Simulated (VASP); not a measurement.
# TiSe (F-43m) in VASP: further runs, part 2 of 2

VASP 6.6.1. Earlier steps stand in the parts before.

### Step 4. Single point, PBE+U, collinear spin, antiferromagnetic start

Contents of INCAR:

```
SYSTEM = TiSe
  PREC = Accurate
  ENCUT = 520
  EDIFF = 1E-6
  ISMEAR = 0
  SIGMA = 0.05
  LREAL = .False.
  LASPH = .True.
  NELM = 80
  ALGO = Fast
  ISIF = 2
  LWAVE = .False.
  LCHARG = .False.
  ISPIN = 2
  MAGMOM = 1 -1 0 0
  LORBIT = 11
  LMAXMIX = 4
  LDAU = .True.
  LDAUTYPE = 2
  LDAUL = 2 -1
  LDAUU = 8 0
  LDAUJ = 0 0
  LDAUPRINT = 1
  GGA = PE
```

Contents of KPOINTS:

```
regular mesh
0
Gamma
  5 5 5
  0 0 0
```

Contents of POSCAR:

```
TiSe
1.0
    6.2060073000      3.1030036500      3.1030036500
    3.1030036500      6.2060073000      3.1030036500
    3.1030036500      3.1030036500      6.2060073000
Ti Se
2 2
Direct
    0.0000000000      0.0000000000      0.0000000000
    0.5000000000      0.5000000000      0.5000000000
    0.1250000000      0.1250000000      0.1250000000
    0.6250000000      0.6250000000      0.6250000000
```

Potentials or basis: VASP PAW PBE potentials, release 64 (Ti_sv, Se).

The run is started by

```sh
$ cat potpaw_PBE.64/Ti_sv/POTCAR potpaw_PBE.64/Se/POTCAR > POTCAR
$ mpirun -np 1 vasp_std > vasp.out
```

OUTCAR:

```text
SYSTEM = TiSe
   PREC = Accurate
   ENCUT = 520
   EDIFF = 1E-6
   ISMEAR = 0
   LREAL = .False.
   LASPH = .True.
   NELM = 80
   ISIF = 2
   ISPIN = 2
   LORBIT = 11
   GGA = PE

 ion  position               nearest neighbor table
   1  0.000  0.000  0.000-   4 2.69   4 2.69   4 2.69   3 2.69
   2  0.500  0.500  0.500-   3 2.69   3 2.69   3 2.69   4 2.69
   3  0.125  0.125  0.125-   2 2.69   1 2.69   2 2.69   2 2.69
   4  0.625  0.625  0.625-   1 2.69   2 2.69   1 2.69   1 2.69

  LATTYP: Found a trigonal (rhomboedric) cell.
 ALAT       =     7.6007756125
 COS(alpha) =     0.8333333333

  Lattice vectors:

 A1 = (   6.2060073000,   3.1030036500,   3.1030036500)
 A2 = (   3.1030036500,   6.2060073000,   3.1030036500)
 A3 = (   3.1030036500,   3.1030036500,   6.2060073000)

Analysis of symmetry for initial positions (statically):
=====================================================================
 Subroutine PRICEL returns following result:

  LATTYP: Found a face centered cubic cell.
 ALAT       =     6.2060073000
[... 12 lines left out ...]
 Subroutine GETGRP returns: Found  6 space group operations
 (whereof  6 operations were pure point group operations)
 out of a pool of 12 trial point group operations.

The static configuration has the point symmetry C_3v.

Analysis of symmetry for dynamics (positions and initial velocities):
=====================================================================
 Subroutine PRICEL returns following result:

  LATTYP: Found a face centered cubic cell.
 ALAT       =     6.2060073000
[... 12 lines left out ...]
 Subroutine GETGRP returns: Found  6 space group operations
 (whereof  6 operations were pure point group operations)
 out of a pool of 12 trial point group operations.

The dynamic configuration has the point symmetry C_3v.

Analysis of structural, dynamic, and magnetic symmetry:
=====================================================================
 Subroutine PRICEL returns following result:

  LATTYP: Found a face centered cubic cell.
 ALAT       =     6.2060073000
[... 12 lines left out ...]
 Subroutine GETGRP returns: Found  6 space group operations
 (whereof  6 operations were pure point group operations)
 out of a pool of 12 trial point group operations.

The overall configuration has the point symmetry C_3v.
[... 221 lines left out ...]
 Fermi energy:         1.9906364136

 spin component 1

 k-point     1 :       0.0000    0.0000    0.0000
  band No.  band energies     occupation
      1     -54.1332      1.00000
      2     -52.4831      1.00000
      3     -30.4510      1.00000
      4     -30.4413      1.00000
      5     -30.4412      1.00000
      6     -28.8147      1.00000
[... 464 lines left out ...]
     21       7.1354      0.00000
     22       7.3770      0.00000
 Fermi energy:         1.9906364136

 spin component 2

 k-point     1 :       0.0000    0.0000    0.0000
  band No.  band energies     occupation
      1     -54.1332      1.00000
      2     -52.4831      1.00000
      3     -30.4510      1.00000
      4     -30.4413      1.00000
      5     -30.4412      1.00000
      6     -28.8147      1.00000
[... 464 lines left out ...]
     21       7.1606      0.00000
     22       7.3583      0.00000

------------------------ aborting loop because EDIFF is reached ----------------------------------------

  FORCE on cell =-STRESS in cart. coord.  units (eV):
  Direction    XX          YY          ZZ          XY          YZ          ZX
  --------------------------------------------------------------------------------------
  -------------------------------------------------------------------------------------
  Total        2.3492862      2.3492862      2.3492862      0.0192643      0.0192643      0.0192643
  in kB       31.4948587     31.4948587     31.4948587      0.2582596      0.2582596      0.2582596
  external PRESSURE =      31.4948587 kB  Pullay stress =       0.0000000 kB

 VOLUME and BASIS-vectors are now :
 -----------------------------------------------------------------------------
  energy-cutoff  :      520.00
  volume of cell :      119.51
      direct lattice vectors                 reciprocal lattice vectors
     6.206007300  3.103003650  3.103003650     0.241701295 -0.080567098 -0.080567098
     3.103003650  6.206007300  3.103003650    -0.080567098  0.241701295 -0.080567098
     3.103003650  3.103003650  6.206007300    -0.080567098 -0.080567098  0.241701295

 POSITION                                       TOTAL-FORCE (eV/Angst)
 -----------------------------------------------------------------------------------
      0.00000      0.00000      0.00000        -0.008508     -0.008508     -0.008508
      6.20601      6.20601      6.20601        -0.008508     -0.008508     -0.008508
      1.55150      1.55150      1.55150         0.008508      0.008508      0.008508
      7.75751      7.75751      7.75751         0.008508      0.008508      0.008508
 -----------------------------------------------------------------------------------
    total drift:                                0.000322      0.000322      0.000322

  FREE ENERGIE OF THE ION-ELECTRON SYSTEM (eV)
  ---------------------------------------------------
  free  energy   TOTEN  =       -19.3244127666 eV

  energy  without entropy=      -19.3244127666  energy(sigma->0) =      -19.32441277

 total charge

# of ion       s       p       d       tot
------------------------------------------
    1        2.139   6.047   1.934  10.120
    2        2.139   6.047   1.934  10.120
    3        1.425   2.520   0.012   3.958
    4        1.425   2.520   0.012   3.958
--------------------------------------------------
tot          7.128  17.134   3.893  28.155

 magnetization (x)

# of ion       s       p       d       tot
------------------------------------------
    1        0.016   0.011   1.736   1.762
    2       -0.016  -0.011  -1.736  -1.762
    3        0.002   0.017  -0.004   0.015
    4       -0.002  -0.017   0.004  -0.015
--------------------------------------------------
tot          0.000   0.000   0.000   0.000
```

OSZICAR:

```text
N       E                     dE             d eps       ncg     rms          rms(c)
DAV:   1     0.387565971855E+03    0.38757E+03   -0.17061E+04  1688   0.159E+03
DAV:   2     0.301671608365E+02   -0.35740E+03   -0.35288E+03  1728   0.450E+02
DAV:   3    -0.162708912594E+02   -0.46438E+02   -0.46052E+02  2932   0.147E+02
[... 36 lines left out ...]
RMM:  40    -0.193244039489E+02   -0.18347E-04   -0.47969E-04  2764   0.864E-02    0.421E-03
RMM:  41    -0.193244087196E+02   -0.47707E-05   -0.73480E-05  2136   0.327E-02    0.539E-03
RMM:  42    -0.193244104586E+02   -0.17391E-05   -0.20836E-05  1782   0.178E-02    0.416E-03
RMM:  43    -0.193244115362E+02   -0.10775E-05   -0.15523E-05  1845   0.146E-02    0.272E-03
RMM:  44    -0.193244118195E+02   -0.28331E-06   -0.83849E-05  2226   0.369E-02    0.357E-03
RMM:  45    -0.193244127666E+02   -0.94713E-06   -0.90775E-06  1809   0.133E-02
   1 F= -.19324413E+02 E0= -.19324413E+02  d E =-.204696E-12  mag=     0.0000
```

Hardware: 1 thread of AMD EPYC 7R13 (Zen 3), shared host.

What came out:

- Free energy: -19.3244 eV
- Pressure: 3.1 GPa
- Band gap on the k mesh: 2.50 eV
- Net moment: 0.00 μB per cell
- Site moments: Ti +1.76, -1.76; Se +0.01, -0.01 μB
- Valence electrons inside the program's atomic spheres: Ti 10.12; Se 3.96

Eigenvalues of the final occupation matrices:
| site | spin | trace | eigenvalues |
| --- | --- | --- | --- |
| site 1 d | 1 | 1.85 | 0.04 0.04 0.04 0.87 0.87 |
| site 1 d | 2 | 0.10 | 0.01 0.01 0.03 0.03 0.03 |
| site 2 d | 1 | 0.10 | 0.01 0.01 0.03 0.03 0.03 |
| site 2 d | 2 | 1.85 | 0.04 0.04 0.04 0.87 0.87 |

Caveat: an odd mesh through Γ misses points on the zone boundary, where band edges often lie. The state reached can hang on the start; a lower one may exist.

### Step 5. Single point, PBE+U, collinear spin, zero start

Contents of INCAR:

```
  ALGO = Normal
  EDIFF = 1E-6
  ENCUT = 520
  GGA = PE
  ISIF = 2
  ISMEAR = 0
  ISPIN = 2
  LASPH = True
  LCHARG = True
  LDAU = True
  LDAUJ = 0 0
  LDAUL = 2 -1
  LDAUPRINT = 1
  LDAUTYPE = 2
  LDAUU = 8 0
  LELF = True
  LMAXMIX = 4
  LORBIT = 11
  LREAL = False
  LVHAR = True
  LWAVE = False
  MAGMOM = 0 0
  NELM = 100
  PREC = Accurate
  SIGMA = 0.05
```

Contents of KPOINTS:

```
k-points
0
Gamma
  5 5 5
```

Contents of POSCAR:

```
TiSe
1.0
    0.0000000000      3.1030036500      3.1030036500
    3.1030036500      0.0000000000      3.1030036500
    3.1030036500      3.1030036500      0.0000000000
Ti Se
1 1
Direct
    0.0000000000      0.0000000000      0.0000000000
    0.2500000000      0.2500000000      0.2500000000
```

The run is started by

```sh
$ cat potpaw_PBE.64/Ti_sv/POTCAR potpaw_PBE.64/Se/POTCAR > POTCAR
$ mpirun -np 1 vasp_std > vasp.out
```

It converged, with:

- Free energy: -6.5283 eV
- Pressure: -7.1 GPa
- Band gap on the k mesh: none (metal or under the smearing width)
- Net moment: 0.00 μB per cell
- Valence electrons inside the program's atomic spheres: Ti 9.85; Se 3.88

Levels at points of the mesh, in eV from the Fermi level:
Spin up:
| k point | band 6 | band 7 | band 8 | band 9 | band 10 | band 11 | band 12 | band 13 |
| --- | --- | --- | --- | --- | --- | --- | --- | --- |
| (0.00, 0.00, 0.00) | -4.24 | -4.24 | -4.24 | -0.65 | 1.13 | 1.13 | 1.75 | 1.75 |
Spin down:
```tsv
k point	band 7	band 8	band 9	band 10	band 11	band 12
(0.00, 0.00, 0.00)	-4.24	-4.24	-0.65	1.13	1.13	1.75
```

Eigenvalues of the final occupation matrices:
| site | spin | trace | eigenvalues |
| --- | --- | --- | --- |
| site 1 d | 1 | 0.82 | 0.03 0.03 0.26 0.26 0.26 |
| site 1 d | 2 | 0.82 | 0.03 0.03 0.26 0.26 0.26 |

### Step 6. Summary

```tsv
spin	U	fixed moment (μB)	further INCAR settings	supercell matrix	gap on the mesh (eV)	pressure (GPa)	moment (μB)
collinear, ferromagnetic start	Ti d U = 3 eV	2	ALGO = Fast; EDIFF = 1e-07	-	-	-1.0	2.00
collinear, ferromagnetic start	Ti d U = 8 eV	-	ALGO = Fast; EDIFF = 1e-06; NBANDS = 20	-	none	-4.3	2.00
collinear, antiferromagnetic start	Ti d U = 8 eV	-	ALGO = Fast; EDIFF = 1e-06	[0, 1, 1, 1, 0, 1, 1, 1, 0]	2.50	3.1	0.00
collinear, zero start	Ti d U = 8 eV	-	ALGO = Normal; EDIFF = 1e-06	-	none	-7.1	0.00
```

Alike in all rows: task single point; level PBE+U; potentials or basis VASP PAW PBE potentials, release 64 (Ti_sv, Se); cell as given; k mesh 5 × 5 × 5; cutoff (eV) 520; smearing gaussian 0.05 eV.

On the cell as given the gap runs from zero (PBE+U) to 2.50 eV (PBE+U).

Caveats: the total moment is fixed, so each spin has its own Fermi level (some runs); an odd mesh through Γ misses points on the zone boundary, where band edges often lie (some runs).

Absolute energies hang on the potentials; compare differences alone.
